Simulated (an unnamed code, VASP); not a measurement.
## Cross-check of Co4H between VASP and the unnamed code

Wanted: the spread between two codes on one cell, functional and k mesh. Of the first pair: The structure shown is the start of the unnamed-code relaxation below; VASP solves that cell, so the two are compared at the walk's first step.

Calculated with the unnamed code; plane waves, with VASP 6.6.1 beside it; PBE.

### 1. The starting structure

The cell holds 5 atoms: 4 Co and 1 H. Cell: a = 2.493 Å, b = 2.493 Å, c = 21.601 Å, α = 90.0°, β = 90.0°, γ = 60.0°. It derives from Co. Vacuum lies along c.

### 2. The unnamed code: relaxation, PBE

The unnamed code runs on its PAW soft_1 files.

The two programs are compared at the cell with which this relaxation starts, whose forces are those of its first step.

input.yaml reads:

```yaml
crystal:
  lattice:
    - [2.4925239033, 0.0, 0.0]
    - [1.2462619517, 2.1585855208, 0.0]
    - [0.0, 0.0, 21.6011293949]
  atoms:
    - { symbol: Co, position: [0.666667, 0.666667, 0.346166], spin: 1.6 }
    - { symbol: Co, position: [0.0, 0.0, 0.439631], spin: 1.6 }
    - { symbol: Co, position: [0.666667, 0.666667, 0.533095], spin: 1.6 }
    - { symbol: Co, position: [0.0, 0.0, 0.62656], spin: 1.6 }
    - { symbol: H, position: [0.666667, 0.666667, 0.653834] }
  periodic: [true, true, false]
kpoints:
  mp_grid: { grid: [12, 12, 1] }
hamiltonian:
  xc: pbe
  pseudopotentials: { kind: paw, paw: { folder: soft_1 } }
scf:
  occupations: { method: gaussian, width: 0.1 }
output:
  forces: true
  eigenvalues: true
  populations: true
magnetization:
  spin_polarized: true
relax:
  adjacent_minimum: "off"
  f_tol: 0.003
  max_steps: 120
  constraints: [{ sites: [0, 1] }]
```

The run is started by

```console
> dft run input.yaml --threads 8 --pin off --max-ram 20480MiB --backend cpu --events-out ev --progress --plain --runs-dir out
```

Numbers of over 12 decimals in the logs are rounded to 6 here.

What it wrote:

```text
Warning: crystal.periodic: the lattice vector that does not repeat stood 0.000° off the slab's normal, 21.601 Å along it as the deck builds it. The run solves the slab on a vector along the normal, 37.092 Å long, with every atom where it was (on the deck's vector they left 14.96 Å outside them, and the widest stretch free of ions among them is 2.02 Å). A fractional position that the run reports is one of the run's ce [...]
[...]
SCF 4 converged in 9 iterations: F = -20519.524700 eV  dr2 = 2.47e-8
relax step   4: F+E_penalty+E_count = -20519.52469959 eV  Δ(F+E_penalty+E_count) = -2.621e-3 eV  max|allowed force component| = 1.968e-2 eV/Å  Δτ_max = 0.0265 Å  (9 SCF iters, dr2 threshold 1.48e-6 eV, accepted)
[...]
relax step   5: F+E_penalty+E_count = -20519.52478709 eV  Δ(F+E_penalty+E_count) = -8.750e-5 eV  max|allowed force component| = 1.543e-3 eV/Å  Δτ_max = 0.0076 Å  (11 SCF iters, dr2 threshold 2.42e-8 eV, accepted)
[...]
relax step   6: F+E_penalty+E_count = -20519.52478710 eV  Δ(F+E_penalty+E_count) = -3.885e-9 eV  max|allowed force component| = 1.544e-3 eV/Å  Δτ_max = 0.0000 Å  (2 SCF iters, accepted)
SCF converged after 2 iterations
Magnetization: 6.5737 μB (37.7869 up, 31.2131 down)
Absolute magnetization: 7.1310 μB (∫|ρ↑−ρ↓|, with the PAW one-centre terms)
Spin contamination: 0.1087 ħ² per cell (⟨S²⟩ above its minimum at these occupations)
Per-site moments (μB) at R_I (Å): [(1.870009, 1.022721), (1.790875, 1.022721), (1.780310, 1.017709), (1.221808, 0.703471), (-0.014618, 0.703471)]
Free energy (F): -20519.524787 eV
Harris-Foulkes:  -20519.524787 eV  (|F-HF|=2.69e-9)
Internal energy: -20519.498436 eV  (E = F + TS)
E sigma→0 (E₀):  -20519.511612 eV
Entropy (-TS):   -0.026351 eV (-5.270 meV/atom)
Fermi energy:    -4.948074 eV
--- Per-component energies (eV) ---
  E_band       = -2596.714989
  E_kinetic    = 1178.465459
  E_local      = -539336.399822  (includes V_loc(G=0)·N_el)
  E_nonlocal   = 1739.572380
  E_hartree    = 268262.401544
  E_xc         = -376.235013
  E_vxc        = -484.170867  (∫ρ·V_xc dr)
  E_paw        = -6287.594378  (= ΣΔE_a)
  E_vpaw       = -2218.975966  (= ΣTr[D̂ρ^β])
  E_aug_tail   = -0.000946  (compensation charges beyond the density's cutoff)
  E_ewald      = 254300.292340
  E_smearing   = -0.026351  (= −TS)
  E_closure    = -0.000000  (closes the sum)
  Σ components = -20519.524787   (vs F -20519.524787, Δ=0.00e0)
--- Forces (eV/Å), atoms counted from 1 ---
  atom   1  Co    -0.00000000     0.00000000     0.29421106
  atom   2  Co     0.00000000     0.00000000    -0.29589113
  atom   3  Co     0.00000000    -0.00000000     0.00123443
  atom   4  Co    -0.00000000     0.00000000    -0.00110630
  atom   5  H      0.00000000    -0.00000000     0.00154352
  max |Σ_I F_I| component: 8.43e-6 eV/Å
--- Band table (eV; the first three rows and the last of 38) ---
  k-point 0 ↑: bands = ["-101.1568", "-101.0962", "-101.0415", "-100.8331", "-64.5165", "-64.4258", "-64.2824", "-64.2687", "-64.2687", "-64.2115", "-64.2115", "-64.1228", "-64.1228", "-64.0102", "-64.0090", "-64.0090", "-14.3542", "-13.1549", "-11.5270", "-10.3353", "-8.4693", "-7.8935", "-7.7656", "-7.7113", "-7.7113", "-7.6568", "-7.6568", "-7.4635", "-7.4635", "-7.3566", "-7.3566", "-7.1384", "-6.7964", "-6.7964", "-6.3878", "-6.3878", "-6.0266", "-6.0266", "-5.9054", "-5.9054", "-5.2374", "-0.6151 (-0.6177°)", "-0.2179 (-0.2291°)", "0.5321", "0.7972", "1.8298"]
  k-point 1 ↑: bands = ["-101.1542", "-101.0938", "-101.0395", "-100.8308", "-64.5113", "-64.4246", "-64.2934", "-64.2756", "-64.2728", "-64.2259", "-64.2153", "-64.1380", "-64.1265", "-64.0257", "-64.0129", "-64.0080", "-14.1294", "-12.9307", "-11.3280", "-10.1603", "-8.5026", "-7.9281", "-7.8636", "-7.8436", "-7.6746", "-7.6099", "-7.5639", "-7.5580", "-7.4435", "-7.3641", "-7.2608", "-7.2599", "-6.8640", "-6.8364", "-6.5107", "-6.4123", "-6.2094", "-6.0290", "-5.8898", "-5.5924", "-4.4395", "-0.3998 (-0.4022°)", "0.0032 (-0.0079°)", "0.7499", "1.0153", "2.0235"]
  k-point 2 ↑: bands = ["-101.1473", "-101.0873", "-101.0337", "-100.8243", "-64.4970", "-64.4231", "-64.3340", "-64.2867", "-64.2841", "-64.2616", "-64.2257", "-64.1783", "-64.1365", "-64.0694", "-64.0236", "-64.0036", "-13.4875", "-12.2948", "-10.7998", "-9.7122", "-8.6404", "-8.3249", "-8.0828", "-7.9843", "-7.8087", "-7.6895", "-7.4672", "-7.3666", "-7.3612", "-7.3350", "-7.1222", "-7.0860", "-7.0071", "-6.8302", "-6.6492", "-6.4541", "-6.0388", "-5.9902", "-5.8554", "-4.8249", "-3.1580", "0.2349 (0.2329°)", "0.6645 (0.6536°)", "1.3994", "1.6682", "2.5969"]
  k-point 18 ↓: bands = ["-99.1633", "-98.9433", "-98.8695", "-98.7588", "-62.6198", "-62.6081", "-62.4209", "-62.3374", "-62.3147", "-62.3139", "-62.2567", "-62.2227", "-62.2167", "-62.1432", "-62.1150", "-62.0712", "-9.9575", "-7.9045", "-7.7532", "-7.7110", "-7.6843", "-7.5775", "-7.2873", "-7.1854", "-6.6382", "-6.5854", "-6.5305", "-6.0870", "-5.9167", "-5.3294", "-4.9746", "-4.4618", "-4.2740", "-4.1760", "-4.0358", "-3.9601", "-1.7610", "0.5416", "1.0771", "1.1688", "1.6661", "1.7118", "3.2772", "3.3778", "3.9873", "4.8060"]
  ° read free of the cell's end (the report's vacuum.weakly_bound_levels)
--- Relaxed structure (6 steps of the walk, 6 accepted, 0 SCFs on fresh bases) ---
  F+E_penalty+E_count = -20519.52478710 eV   max|allowed force component| = 1.544e-3 eV/Å
  cell:  # Å, volume = 199.5668 Å³
    - [2.492522, -2.8867488457663372e-11, 0.0]
    - [1.246261, 2.158587, 0.0]
    - [0.0, 0.0, 37.091953]
  atoms:
    - { symbol: Co, position: [0.666667, 0.666667, 0.201596] }
    - { symbol: Co, position: [1.924382093800925e-17, 4.4408905103138507e-17, 0.256027] }
    - { symbol: Co, position: [0.666667, 0.666667, 0.310950] }
    - { symbol: Co, position: [1.919429392823925e-17, 4.450795912267652e-17, 0.364978] }
    - { symbol: H, position: [0.666667, 0.666667, 0.389650] }
--- Löwdin populations: 5 sites ---
  site symbol       q [e]    m [muB]
     0     Co     16.7868     1.8805
     1     Co     16.7741     1.7955
     2     Co     16.7425     1.7878
     3     Co     16.6101     1.3479
     4      H      1.2450    -0.0286
  spilling = 0.012195 (of n_electrons = 69.000000)
```

Run time: 63 s. Hardware: 8 threads of Arm Neoverse N1, shared host; peak memory 0.84 GiB.

In the SCF lines HF is the Harris–Foulkes energy and dr2 the Hartree energy of the density residual, in eV; the loop may stop once dr2 is under the threshold and the program's other checks hold. Hψ counts applications of the Hamiltonian.

### 3. VASP: single point, PBE, start cell, pair 1

The same cell, functional, mesh and smearing now go to VASP, with its own data sets.

Lines of VASP's logs that name or quote its potential files are left out.

INCAR reads:

```
SYSTEM = Co4H
PREC = Accurate
ENCUT = 520
EDIFF = 1E-06
NELM = 200
ISMEAR = 0
SIGMA = 0.1
LREAL = .FALSE.
ALGO = Normal
GGA = PE
NBANDS = 31
ISPIN = 2
MAGMOM = 1.87 1.79 1.78 1.22 -0.01
LASPH = .TRUE.
LMAXMIX = 4
LORBIT = 11
LWAVE = .FALSE.
LCHARG = .FALSE.
ISIF = 2
LDIPOL = .TRUE.
IDIPOL = 3
DIPOL = 0.5 0.5 0.523
LVHAR = .TRUE.
GGA_COMPAT = .FALSE.
NELMDL = -8
KPAR = 4
```

POSCAR reads:

```
Co4H
1.0
    2.4925239033      0.0000000000      0.0000000000
    1.2462619517      2.1585855208      0.0000000000
    0.0000000000      0.0000000000     21.6011293949
Co H
4 1
Direct
    0.6666656746      0.6666671235      0.3461660205
    0.9999990079      0.0000004568      0.4396309946
    0.6666656746      0.6666671235      0.5330949965
    0.9999990079      0.0000004568      0.6265600170
    0.6666656746      0.6666671235      0.6538340076
```

KPOINTS reads:

```
Automatic mesh
0
Gamma
12 12 1
0 0 0
```

Potentials, in the order of the species: Co and H (PBE family, release 64).

The run is started by

```console
> mpirun -np 4 vasp_std
```

What it wrote:

```text
[banner, memory and clock lines left out]
running    4 mpi-ranks, on    1 nodes
 distrk:  each k-point on    1 cores,    4 groups
 distr:  one band on    1 cores,    1 groups

 POSCAR found type information on POSCAR CoH
 POSCAR found :  2 types and       5 ions
 LDA part: xc-table for (Slater+PW92), standard interpolation
 POSCAR, INCAR and KPOINTS ok, starting setup
 FFT: planning ... GRIDC
 FFT: planning ... GRID_SOFT
 FFT: planning ... GRID
 WAVECAR not read
 entering main loop
       N       E                     dE             d eps       ncg     rms          rms(c)
DAV:   1     0.265767711226E+03    0.26577E+03   -0.15933E+04  2356   0.123E+03
DAV:   2    -0.173940965012E+02   -0.28316E+03   -0.26375E+03  2398   0.281E+02
DAV:   3    -0.346036180484E+02   -0.17210E+02   -0.16666E+02  2699   0.994E+01
DAV:   4    -0.348650750783E+02   -0.26146E+00   -0.26129E+00  2632   0.133E+01
DAV:   5    -0.348749003758E+02   -0.98253E-02   -0.98251E-02  3664   0.167E+00
DAV:   6    -0.348750106916E+02   -0.11032E-03   -0.11032E-03  2860   0.198E-01
DAV:   7    -0.348750170322E+02   -0.63406E-05   -0.63404E-05  3616   0.382E-02
DAV:   8    -0.348750171090E+02   -0.76834E-07   -0.76826E-07  1922   0.505E-03    0.225E+01
DAV:   9    -0.695231732449E+02   -0.34648E+02   -0.14391E+02  2956   0.191E+02    0.613E+01
DAV:  10    -0.423524111222E+02    0.27171E+02   -0.23625E+02  3233   0.954E+01    0.430E+01
DAV:  11    -0.375735630659E+02    0.47788E+01   -0.91059E+01  2783   0.852E+01    0.335E+01
DAV:  12    -0.327878500923E+02    0.47857E+01   -0.43621E+01  3073   0.776E+01    0.255E+01
DAV:  13    -0.368817777508E+02   -0.40939E+01   -0.36720E+01  2923   0.107E+02    0.362E+01
DAV:  14    -0.281364646024E+02    0.87453E+01   -0.18619E+01  2972   0.539E+01    0.107E+01
[...]
DAV:  37    -0.302940955363E+02   -0.25711E-03   -0.14345E-05  2295   0.268E-02    0.138E-02
DAV:  38    -0.302942076899E+02   -0.11215E-03   -0.46644E-06  2288   0.239E-02    0.913E-03
DAV:  39    -0.302942794448E+02   -0.71755E-04   -0.21522E-06  2001   0.946E-03    0.723E-03
DAV:  40    -0.302943614776E+02   -0.82033E-04   -0.11329E-06  1869   0.101E-02    0.684E-03
DAV:  41    -0.302943908669E+02   -0.29389E-04   -0.47322E-07  1760   0.701E-03    0.412E-03
DAV:  42    -0.302944005024E+02   -0.96355E-05   -0.23292E-07  1788   0.358E-03    0.275E-03
DAV:  43    -0.302944037918E+02   -0.32894E-05   -0.15330E-07  1788   0.292E-03    0.246E-03
DAV:  44    -0.302944042441E+02   -0.45226E-06   -0.42865E-08  1654   0.195E-03
   1 F= -.30294404E+02 E0= -.30280152E+02  d E =-.285041E-01  mag=     6.2852
```

OUTCAR, selected parts (step 3):

```text
ion  position               nearest neighbor table
   1  0.667  0.667  0.346-   2 2.48   2 2.48   2 2.48
   2  1.000  0.000  0.440-   3 2.48   3 2.48   3 2.48   1 2.48   1 2.48   1 2.48
   3  0.667  0.667  0.533-   2 2.48   2 2.48   2 2.48   4 2.48   4 2.48   4 2.48
   4  1.000  0.000  0.627-   5 1.55   5 1.55   5 1.55   3 2.48   3 2.48   3 2.48
   5  0.667  0.667  0.654-   4 1.55   4 1.55   4 1.55

  LATTYP: Found a hexagonal cell.
 ALAT       =     2.4925208731
 C/A-ratio  =     8.6663785359

 Subroutine GETGRP returns: Found  6 space group operations
 (whereof  6 operations were pure point group operations)

The static configuration has the point symmetry C_3v.

 Found     19 irreducible k-points:

   k-points           NKPTS =     19   k-points in BZ     NKDIM =     19   number of bands    NBANDS=     31

   dimension x,y,z NGX =    20 NGY =   20 NGZ =  162
   dimension x,y,z NGXF=    40 NGYF=   40 NGZF=  324

   ENCUT  =  520.0 eV  38.22 Ry    6.18 a.u.   4.63  4.63 40.16*2*pi/ulx,y,z

   NELECT =      37.0000    total number of electrons

 k-points in reciprocal lattice and weights: Automatic mesh
   0.00000000  0.00000000  0.00000000       0.007
   0.08333333  0.00000000  0.00000000       0.042
   0.16666667  0.00000000  0.00000000       0.042
   0.25000000  0.00000000  0.00000000       0.042
   0.33333333 -0.00000000  0.00000000       0.042
   0.41666667 -0.00000000  0.00000000       0.042
   0.50000000  0.00000000  0.00000000       0.021
   0.16666667  0.08333333  0.00000000       0.042
   0.25000000  0.08333333  0.00000000       0.083
[...]
-0.41666667  0.25000000  0.00000000       0.083
  -0.33333333  0.33333333  0.00000000       0.014

 dipolmoment           0.000000      0.000000     -0.003763 electrons x Angstroem

 average (electrostatic) potential at core
       1 -87.5221       2 -87.6087       3 -87.6755       4 -87.5954       5 -37.1885

 E-fermi :   0.9937

 spin component 1
 k-point     1 :       0.0000    0.0000    0.0000
  band No.  band energies     occupation
    ...
     21      -0.0315      1.00000
     22      -0.0315      1.00000
     23       0.1337      1.00000
     24       0.1337      1.00000
     25       0.8273      0.99070
     26       5.3356      0.00000
     27       5.7013      0.00000
     28       6.7588      0.00000
     29       7.6846      0.00000
     30       9.4938      0.00000
    ...

 k-point     2 :       0.0833    0.0000    0.0000
  band No.  band energies     occupation
    ...
     20      -0.4004      1.00000
     21      -0.1906      1.00000
     22      -0.0287      1.00000
     23       0.1395      1.00000
     24       0.5215      1.00000
     25       1.6360      0.00000
     26       5.5508      0.00000
     27       5.9181      0.00000
     28       6.9827      0.00000
     29       7.8648      0.00000
    ...

 k-point     3 :       0.1667    0.0000    0.0000
  band No.  band energies     occupation
    ...
     19      -0.6345      1.00000
     20      -0.4413      1.00000
     21      -0.0324      1.00000
     22       0.0835      1.00000
     23       0.1566      1.00000
     24       1.3591      0.00000
     25       2.9617      0.00000
     26       6.1830      0.00000
     27       6.5689      0.00000
     28       7.6518      0.00000
    ...

 k-point     4 :       0.2500    0.0000    0.0000
  band No.  band energies     occupation
    ...
     19      -0.5014      1.00000
     20      -0.3883      1.00000
     21      -0.0371      1.00000
     22       0.1804      1.00000
     23       0.5143      1.00000
     24       2.3723      0.00000
     25       4.4966      0.00000
     26       7.1847      0.00000
     27       7.6579      0.00000
     28       8.7497      0.00000
    ...

 k-point     5 :       0.3333   -0.0000    0.0000
  band No.  band energies     occupation
    ...
     18      -0.2179      1.00000
     19      -0.1407      1.00000
     20      -0.0697      1.00000
     21       0.0324      1.00000
     22       0.2245      1.00000
     23       1.1726      0.00570
     24       3.5391      0.00000
     25       6.1848      0.00000
     26       8.2690      0.00000
     27       9.1290      0.00000
    ...

 k-point     6 :       0.4167   -0.0000    0.0000
  band No.  band energies     occupation
    ...
     18       0.1759      1.00000
     19       0.2152      1.00000
     20       0.3047      1.00000
     21       0.3760      1.00000
     22       0.9181      0.85756
     23       2.2092      0.00000
     24       4.4605      0.00000
     25       6.8406      0.00000
     26       7.9138      0.00000
     27       8.5847      0.00000
    ...

  Total        1.2237432      1.2237392      0.2668203      0.0000000      0.0000000     -0.0000000
  in kB       16.8700284     16.8699737      3.6782761      0.0000000      0.0000000     -0.0000000
  external PRESSURE =      12.4727594 kB  Pullay stress =       0.0000000 kB

  energy-cutoff  :      520.00
  volume of cell :      116.22
      direct lattice vectors                 reciprocal lattice vectors
     2.492523903  0.000000000  0.000000000     0.401199763 -0.231633167  0.000000000
     1.246261952  2.158585521  0.000000000     0.000000000  0.463266334  0.000000000
     0.000000000  0.000000000 21.601129395     0.000000000  0.000000000  0.046293876

 POSITION                                       TOTAL-FORCE (eV/Angst)
 -----------------------------------------------------------------------------------
      2.49252      1.43906      7.47758        -0.000000     -0.000000      0.310174
      2.49252      0.00000      9.49653         0.000000     -0.000000     -0.320323
      2.49252      1.43906     11.51545         0.000000      0.000000      0.008199
      2.49252      0.00000     13.53440        -0.000000      0.000000     -1.498260
      2.49252      1.43906     14.12355        -0.000000      0.000000      1.500211
 -----------------------------------------------------------------------------------
    total drift:                               -0.000203      0.000105      0.000047

  FREE ENERGIE OF THE ION-ELECTRON SYSTEM (eV)
  ---------------------------------------------------
  free  energy   TOTEN  =       -30.2944042441 eV

  energy  without entropy=      -30.2659001461  energy(sigma->0) =      -30.28015220

 vacuum level on the upper side and lower side of the slab         5.830         5.955

 total charge
# of ion       s       p       d       tot
------------------------------------------
    1        0.481   0.399   7.224   8.104
    2        0.486   0.521   7.259   8.266
    3        0.485   0.520   7.252   8.257
    4        0.493   0.624   7.422   8.539
    5        0.604   0.044   0.000   0.648
--------------------------------------------------
tot          2.550   2.108  29.157  33.815

 magnetization (x)
# of ion       s       p       d       tot
------------------------------------------
    1       -0.007  -0.031   1.827   1.789
    2       -0.012  -0.047   1.755   1.696
    3       -0.011  -0.047   1.783   1.725
    4       -0.002  -0.017   1.149   1.130
    5       -0.013   0.001   0.000  -0.013
--------------------------------------------------
tot         -0.045  -0.142   6.515   6.328

[... 6 further parts left out ...]
```

The magnetic state follows from one typed start and may not be the lowest.

### 4. Differences

Known differences besides the potentials themselves: VASP starts from the moments at which the unnamed code ended; the unnamed code cuts the interaction across the vacuum, VASP repeats the sheet with a dipole correction (LDIPOL); the data sets hold 69 valence electrons in the unnamed code (on its PAW soft_1 files) and 37 in VASP; the unnamed code takes its cutoff from its data sets, VASP runs at 520 eV. Total energies have different zeros and are not compared.

Forces (eV/Å; atoms numbered as in POSCAR):

```tsv
atom	unnamed code x, y, z	VASP x, y, z
Co1	0.000, 0.000, 0.277	0.000, 0.000, 0.310
Co2	0.000, 0.000, -0.328	0.000, 0.000, -0.320
Co3	0.000, 0.000, 0.018	0.000, 0.000, 0.008
Co4	0.000, 0.000, -1.483	0.000, 0.000, -1.498
H5	0.000, 0.000, 1.516	0.000, 0.000, 1.500
```

The forces differ by 11 meV/Å r.m.s., which is 1.9 % of the r.m.s. force of 0.559 eV/Å (both taken over all components). Moments aren't recorded for both runs of this pair, so they may hold unlike magnetic states. Where the cell holds vacuum, a pressure given here is an average over it and none of the material.

### 5. The unnamed code: relaxation, PBE

This run makes the geometry at which the two programs are then compared.

The structure compared here is the end of the unnamed-code relaxation.

This is the run of step 2 again, met here at its other cell.

[end of part 1 of 2]

[Lines on the potential files, build, host, timing and source positions are cut from VASP's logs without a mark.]

[Logs are printed without paths, hosts, clocks, repeated set-up lines and the standing remarks that a program may print on its own settings, such as how far it seeks lower states.]

[Hosts, paths, dates, database ids (printed as entryN), source tags and the programs' standing remarks are cut or masked in the printed files.]

[VASP runs that did not converge can be left out without a line of their own.]
